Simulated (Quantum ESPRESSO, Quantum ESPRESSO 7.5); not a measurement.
# black arsenene, 1 layer, stepped through strain along the first axis

Aim: how the results for black arsenene, 1 layer change with strain along the first axis.

Calculated with Quantum ESPRESSO 7.5; plane-wave DFT, PBE, GBRV ultrasoft pseudopotentials.

## 1. The structure

The cell holds 4 atoms: 4 As. Cell: a = 4.750 Å, b = 3.680 Å, c = 17.480 Å, α = 90.0°, β = 90.0°, γ = 90.0°. It derives from As. Vacuum lies along c.

Set-up: Cell and atoms are first relaxed; each strained cell is then held, the other axis too, and the atoms relax in it. A periodic run with 15 Å of vacuum in the starting cell gives the vacuum levels, and bands follow along a path.

Members -2, -1, 0, 1 and 2 took the same steps and show in the table alone.

## 2. Variable-cell relaxation of the reference

What the set-up leaves free in this member is relaxed.

Input file ref.relax.in:

```
&control
  prefix = 'ref.relax'
  outdir = './out'
  pseudo_dir = './pseudo'
  nstep = 80
  forc_conv_thr = 0.0004
  calculation = 'vc-relax'
  etot_conv_thr = 1e-06
/
&system
  ibrav = 0
  nat = 4
  ntyp = 1
  ecutwfc = 50
  ecutrho = 250
  occupations = 'smearing'
  smearing = 'fd'
  degauss = 0.004
/
&electrons
  conv_thr = 1e-09
  mixing_beta = 0.4
  electron_maxstep = 120
  mixing_mode = 'plain'
/
&ions
/
&cell
  cell_dofree = '2Dxy'
  press_conv_thr = 0.3
/
ATOMIC_SPECIES
  As  74.9216  as_pbe_v1.uspp.F.UPF
CELL_PARAMETERS angstrom
  4.75000000000000 0.00000000000000 0.00000000000000
  0.00000000000000 3.68000000000000 0.00000000000000
  0.00000000000000 0.00000000000000 17.48000000000000
ATOMIC_POSITIONS crystal
  As  0.090000000000 0.000000000000 0.429061784897
  As  0.410000000000 0.500000000000 0.434782608696
  As  0.590000000000 0.500000000000 0.565217391304
  As  0.910000000000 0.000000000000 0.570938215103
K_POINTS automatic
  8 8 1 0 0 0
```

Command:

```bash
OMP_NUM_THREADS=1 mpirun -n 4 pw.x -nk 4 -in ref.relax.in > ref.relax.out
```

Output:

```text
Program PWSCF v.7.5 starts
[citation notice left out]

     Parallel version (MPI & OpenMP), running on       4 processor cores
     Number of MPI processes:                 4
     Threads/MPI process:                     1

     MPI processes distributed on     1 nodes
[...]
Current dimensions of program PWSCF are:
     Max number of different atomic species (ntypx) = 10
     Max number of k-points (npk) =  40000
     Max angular momentum in pseudopotentials (lmaxx) =  4
     Message from routine setup:
     using ibrav=0 with symmetry is DISCOURAGED, use correct ibrav instead

     K-points division:     npool     =       4
     Subspace diagonalization in iterative solution of the eigenvalue problem:
     a serial algorithm will be used

     G-vector sticks info
     --------------------
     sticks:   dense  smooth     PW     G-vecs:    dense   smooth      PW
     Sum        1247     999    289               137777    98583   15577

     Using Slab Decomposition

     bravais-lattice index     =            0
     lattice parameter (alat)  =       8.9762  a.u.
     unit-cell volume          =    2061.9563 (a.u.)^3
     number of atoms/cell      =            4
     number of atomic types    =            1
     number of electrons       =        20.00
     number of Kohn-Sham states=           14
     kinetic-energy cutoff     =      50.0000  Ry
     charge density cutoff     =     250.0000  Ry
     scf convergence threshold =      1.0E-09
     mixing beta               =       0.4000
     number of iterations used =            8  plain     mixing
     energy convergence thresh.=      1.0E-06
     force convergence thresh. =      4.0E-04
     press convergence thresh. =      3.0E-01
     Exchange-correlation= SLA  PW   PBE  PBE
                           (   1   4   3   4   0   0   0)
     nstep                     =           80

     celldm(1)=   8.976199  celldm(2)=   0.000000  celldm(3)=   0.000000
     celldm(4)=   0.000000  celldm(5)=   0.000000  celldm(6)=   0.000000

     crystal axes: (cart. coord. in units of alat)
               a(1) = (   1.000000   0.000000   0.000000 )
               a(2) = (   0.000000   0.774737   0.000000 )
               a(3) = (   0.000000   0.000000   3.680000 )

     reciprocal axes: (cart. coord. in units 2 pi/alat)
               b(1) = (  1.000000  0.000000  0.000000 )
               b(2) = (  0.000000  1.290761  0.000000 )
               b(3) = (  0.000000  0.000000  0.271739 )

     PseudoPot. # 1 for As read from file:
     ./pseudo/as_pbe_v1.uspp.F.UPF
     Pseudo is Ultrasoft + core correction, Zval =  5.0
     Generated by new atomic code, or converted to UPF format
     Using radial grid of  875 points,  6 beta functions with:
                l(1) =   0
                l(2) =   0
                l(3) =   1
                l(4) =   1
                l(5) =   2
                l(6) =   2
     Q(r) pseudized with  8 coefficients,  rinner =    1.300   1.300   1.300
                                                       1.300   1.300

     atomic species   valence    mass     pseudopotential
     As                5.00    74.92160     As( 1.00)

      4 Sym. Ops., with inversion, found

   Cartesian axes

     site n.     atom                  positions (alat units)
         1        As     tau(   1) = (   0.0900000   0.0000000   1.5789474  )
         2        As     tau(   2) = (   0.4100000   0.3873684   1.6000000  )
         3        As     tau(   3) = (   0.5900000   0.3873684   2.0800000  )
         4        As     tau(   4) = (   0.9100000   0.0000000   2.1010526  )

     number of k points=    25  Fermi-Dirac smearing, width (Ry)=  0.0040
                       cart. coord. in units 2pi/alat
        k(    1) = (   0.0000000   0.0000000   0.0000000), wk =   0.0312500
        k(    2) = (   0.0000000   0.1613451   0.0000000), wk =   0.0625000
        k(    3) = (   0.0000000   0.3226902   0.0000000), wk =   0.0625000
        k(    4) = (   0.0000000   0.4840353   0.0000000), wk =   0.0625000
        k(    5) = (   0.0000000  -0.6453804   0.0000000), wk =   0.0312500
        k(    6) = (   0.1250000   0.0000000   0.0000000), wk =   0.0625000
        k(    7) = (   0.1250000   0.1613451   0.0000000), wk =   0.1250000
        k(    8) = (   0.1250000   0.3226902   0.0000000), wk =   0.1250000
        k(    9) = (   0.1250000   0.4840353   0.0000000), wk =   0.1250000
        k(   10) = (   0.1250000  -0.6453804   0.0000000), wk =   0.0625000
[...]
k(   25) = (  -0.5000000  -0.6453804   0.0000000), wk =   0.0312500

     Dense  grid:   137777 G-vectors     FFT dimensions: (  45,  36, 180)

     Smooth grid:    98583 G-vectors     FFT dimensions: (  45,  32, 150)

     Estimated max dynamical RAM per process >     220.54 MB

     Estimated total dynamical RAM >     781.27 MB

     Initial potential from superposition of free atoms

     starting charge      19.9990, renormalised to      20.0000

     negative rho (up, down):  1.370E-04 0.000E+00
     Starting wfcs are   16 randomized atomic wfcs

     total cpu time spent up to now is        2.2 secs

     per-process dynamical memory:    98.9 Mb

     Self-consistent Calculation

     iteration #  1     ecut=    50.00 Ry     beta= 0.40
     Davidson diagonalization with overlap
     ethr =  1.00E-02,  avg # of iterations =  2.2

     Threshold (ethr) on eigenvalues was too large:
     Diagonalizing with lowered threshold

     Davidson diagonalization with overlap
     ethr =  2.39E-04,  avg # of iterations =  2.4

     negative rho (up, down):  2.511E-05 0.000E+00

     total cpu time spent up to now is        9.6 secs

     total energy              =    -161.04761901 Ry
     estimated scf accuracy    <       0.04706634 Ry

     iteration #  2     ecut=    50.00 Ry     beta= 0.40
[...]
negative rho (up, down):  6.385E-05 0.000E+00

[...]
total energy              =    -161.04672456 Ry
     estimated scf accuracy    <       0.01345009 Ry

     iteration #  3     ecut=    50.00 Ry     beta= 0.40
[...]
negative rho (up, down):  9.532E-05 0.000E+00

[...]
total energy              =    -161.04792373 Ry
     estimated scf accuracy    <       0.00036773 Ry

     iteration #  4     ecut=    50.00 Ry     beta= 0.40
[...]
negative rho (up, down):  1.151E-04 0.000E+00

[...]
total energy              =    -161.04819873 Ry
     estimated scf accuracy    <       0.00010571 Ry

[...]
estimated scf accuracy    <       0.00056581 Ry

[...]
iteration #  8     ecut=    50.00 Ry     beta= 0.40
[...]
negative rho (up, down):  1.512E-04 0.000E+00

[...]
End of self-consistent calculation

[...]
the Fermi energy is    -1.0046 ev

!    total energy              =    -161.07493326 Ry
     estimated scf accuracy    <          5.8E-10 Ry
     smearing contrib. (-TS)   =      -0.00000192 Ry
     internal energy E=F+TS    =    -161.07493133 Ry

     The total energy is F=E-TS. E is the sum of the following terms:
     one-electron contribution =    -226.06763688 Ry
     hartree contribution      =     117.43585248 Ry
     xc contribution           =    -126.02462300 Ry
     ewald contribution        =      73.58147607 Ry

     convergence has been achieved in   8 iterations

     negative rho (up, down):  1.512E-04 0.000E+00

     Forces acting on atoms (cartesian axes, Ry/au):

     atom    1 type  1   force =    -0.00900568   -0.00000000    0.00830501
     atom    2 type  1   force =     0.00932842    0.00000000   -0.01139771
     atom    3 type  1   force =    -0.00932842    0.00000000    0.01139771
     atom    4 type  1   force =     0.00900568   -0.00000000   -0.00830501

     Total force =     0.027093     Total SCF correction =     0.000014

     Computing stress (Cartesian axis) and pressure

     negative rho (up, down):  1.512E-04 0.000E+00
          total   stress  (Ry/bohr**3)                   (kbar)     P=        1.42
   0.00002177   0.00000000  -0.00000022            3.20        0.00       -0.03
   0.00000000   0.00000158   0.00000000            0.00        0.23        0.00
  -0.00000022   0.00000000   0.00000554           -0.03        0.00        0.81

     Energy error            =      9.1E-03 Ry
     Gradient error          =      1.1E-02 Ry/Bohr
     Cell gradient error     =      3.2E+00 kbar

     number of scf cycles    =   3
     number of bfgs steps    =   2

     enthalpy           old  =    -161.0658248657 Ry
     enthalpy           new  =    -161.0749332579 Ry

     CASE: enthalpy          _new < enthalpy          _old

     new trust radius        =       0.0372070237 bohr
     new conv_thr            =       0.0000000003 Ry

     new unit-cell volume =   2095.12686 a.u.^3 (   310.46577 Ang^3 )
     density =      1.60289 g/cm^3

CELL_PARAMETERS (angstrom)
   4.800669828   0.000000000   0.000000000
   0.000000000   3.699733634   0.000000000
   0.000000000   0.000000000  17.480000000

ATOMIC_POSITIONS (crystal)
As               0.0726277911        0.0000000000        0.4313368553
As               0.4276856818        0.5000000000        0.4316844204
As               0.5723143182        0.5000000000        0.5683155796
As               0.9273722089        0.0000000000        0.5686631447

[...]
NEW-OLD atomic charge density approx. for the potential
     New effective cutoffs (rho, wfc):  249.73   49.99

     negative rho (up, down):  1.658E-04 0.000E+00

     total cpu time spent up to now is      140.6 secs

     per-process dynamical memory:   106.1 Mb

[...]
!    total energy              =    -161.07595314 Ry
[...]
Total force =     0.004760     Total SCF correction =     0.000011
[...]
number of bfgs steps    =   3
[...]
new trust radius        =       0.0040094432 bohr
[...]
!    total energy              =    -161.07598301 Ry
[...]
Total force =     0.002759     Total SCF correction =     0.000003
[...]
number of bfgs steps    =   4
[...]
new trust radius        =       0.0044103814 bohr
[...]
!    total energy              =    -161.07600774 Ry
[...]
Total force =     0.000840     Total SCF correction =     0.000005
[...]
number of bfgs steps    =   5
[...]
new trust radius        =       0.0066161127 bohr
[...]
!    total energy              =    -161.07602484 Ry
[...]
Total force =     0.001478     Total SCF correction =     0.000001
[...]
number of bfgs steps    =   6
[...]
new trust radius        =       0.0066216454 bohr
[...]
!    total energy              =    -161.07603501 Ry
[...]
Total force =     0.002352     Total SCF correction =     0.000004
[...]
number of bfgs steps    =   7
[...]
new trust radius        =       0.0072847448 bohr
[...]
!    total energy              =    -161.07604561 Ry
[...]
!    total energy              =    -161.07606509 Ry
[...]
Total force =     0.000302     Total SCF correction =     0.000000
[...]
number of bfgs steps    =  12
[...]
new trust radius        =       0.0019228558 bohr
[...]
!    total energy              =    -161.07606626 Ry
[...]
Total force =     0.000570     Total SCF correction =     0.000001
[...]
number of bfgs steps    =  13
[...]
new trust radius        =       0.0028836805 bohr
[...]
Self-consistent Calculation

     iteration #  1     ecut=    50.00 Ry     beta= 0.40
     Davidson diagonalization with overlap
     ethr =  1.00E-06,  avg # of iterations =  2.0

     Threshold (ethr) on eigenvalues was too large:
     Diagonalizing with lowered threshold

     Davidson diagonalization with overlap
     ethr =  6.01E-11,  avg # of iterations =  9.3

     negative rho (up, down):  1.510E-04 0.000E+00

     total cpu time spent up to now is      539.4 secs

     total energy              =    -161.07606769 Ry
     estimated scf accuracy    <       0.00000002 Ry

[...]
iteration #  5     ecut=    50.00 Ry     beta= 0.40
[...]
negative rho (up, down):  1.510E-04 0.000E+00

[...]
End of self-consistent calculation

          k = 0.0000 0.0000 0.0000 ( 12305 PWs)   bands (ev):

   -15.2736 -13.2087 -10.6160  -7.5783  -5.9257  -5.0367  -4.0051  -2.8983
    -2.4760  -1.4831  -0.5573   0.7328   1.1351   1.7920

          k = 0.0000 0.1611 0.0000 ( 12283 PWs)   bands (ev):

   -15.1272 -13.0526 -10.7659  -7.8021  -5.7987  -4.9028  -4.5456  -3.0472
    -2.8202  -1.5888  -0.4173   0.9901   1.7602   1.7661

          k = 0.0000 0.3223 0.0000 ( 12292 PWs)   bands (ev):

   -14.6952 -12.5890 -11.2721  -8.5380  -5.4444  -5.1959  -4.5260  -3.6246
    -2.7421  -1.9535  -0.1436  -0.0318   1.4554   1.6908

          k = 0.0000 0.4834 0.0000 ( 12316 PWs)   bands (ev):

   -14.0019 -12.1226 -11.8337  -9.6567  -5.2662  -5.0010  -4.0146  -3.6771
    -3.0695  -2.5729  -0.3110   0.1120   0.3650   1.0540

          k = 0.0000-0.6445 0.0000 ( 12328 PWs)   bands (ev):

   -13.1056 -13.1029 -10.8265 -10.8249  -4.9534  -4.9504  -3.6593  -3.6592
    -3.1601  -3.1571  -0.1985  -0.1958   0.4591   0.4611

          k = 0.1241 0.0000 0.0000 ( 12298 PWs)   bands (ev):

   -15.2031 -13.2694 -10.6581  -7.9589  -5.6654  -4.7684  -3.9367  -2.6223
    -2.4958  -1.8917  -0.2392   0.7980   0.8599   1.6635

[...]
the Fermi energy is    -0.9622 ev

!    total energy              =    -161.07606768 Ry
     estimated scf accuracy    <          2.1E-12 Ry
     smearing contrib. (-TS)   =      -0.00000190 Ry
     internal energy E=F+TS    =    -161.07606579 Ry

     The total energy is F=E-TS. E is the sum of the following terms:
     one-electron contribution =    -226.58952972 Ry
     hartree contribution      =     117.72943090 Ry
     xc contribution
[key lines of the parts left out:]
convergence has been achieved in   5 iterations
```

The job ended after 14 min (4 MPI ranks of Arm Neoverse N1, shared host; peak memory 0.95 GiB).

Step by step:

```tsv
step	energy less that of the first step (eV)	largest force (eV/Å)	volume (Å³)
1	0.0000	1.8732	305.55
2	-0.2393	1.1282	307.74
3	-0.3632	0.3787	309.78
4	-0.3771	0.0807	310.47
5	-0.3775	0.0477	310.33
6	-0.3778	0.0144	310.09
7	-0.3781	0.0203	309.71
8	-0.3782	0.0329	309.34
9	-0.3783	0.0370	308.94
10	-0.3785	0.0276	308.32
11	-0.3786	0.0110	308.09
12	-0.3786	0.0026	308.08
13	-0.3786	0.0045	308.11
14	-0.3786	0.0095	308.11
15	-0.3786	0.0129	308.07
16	-0.3787	0.0155	308.00
17	-0.3787	0.0171	307.87
18	-0.3788	0.0172	307.67
19	-0.3788	0.0144	307.34
20	-0.3788	0.0099	307.00
21	-0.3788	0.0070	306.94
22	-0.3789	0.0070	306.94
```

```tsv
cell as run	before	after	change
a (Å)	4.750	4.756	+0.1 %
b (Å)	3.680	3.692	+0.3 %
```

The atoms that moved most (Å, along periodic axes as changes of fractional coordinates times the final cell, across vacuum about the mean position):

```tsv
atom	dx	dy	dz	length
As3	-0.091	0.000	0.061	0.110
As2	0.091	0.000	-0.061	0.110
As1	-0.090	0.000	0.039	0.098
As4	0.090	0.000	-0.039	0.098
```

 The last row is no step: it is a fresh SCF in the final cell with a new plane-wave basis, -0 meV from the row before.

This step gave:

| Property | Result |
| --- | --- |
| free energy | -2191.5518 eV |
| Fermi energy | -0.9328 eV |

[end of part 1 of 6]

[Logs are printed without paths, hosts, clocks, repeated set-up lines and the standing remarks that a program may print on its own settings, such as how far it seeks lower states.]

[Hosts, paths, dates, database ids (printed as entryN), source tags and the programs' standing remarks are cut or masked in the printed files.]

[Maps of the electrostatic potential energy from the unnamed code leave out the sawtooth potential of an applied field or a dipole correction, so their vacuum need not be flat; planar profiles and work functions include it.]
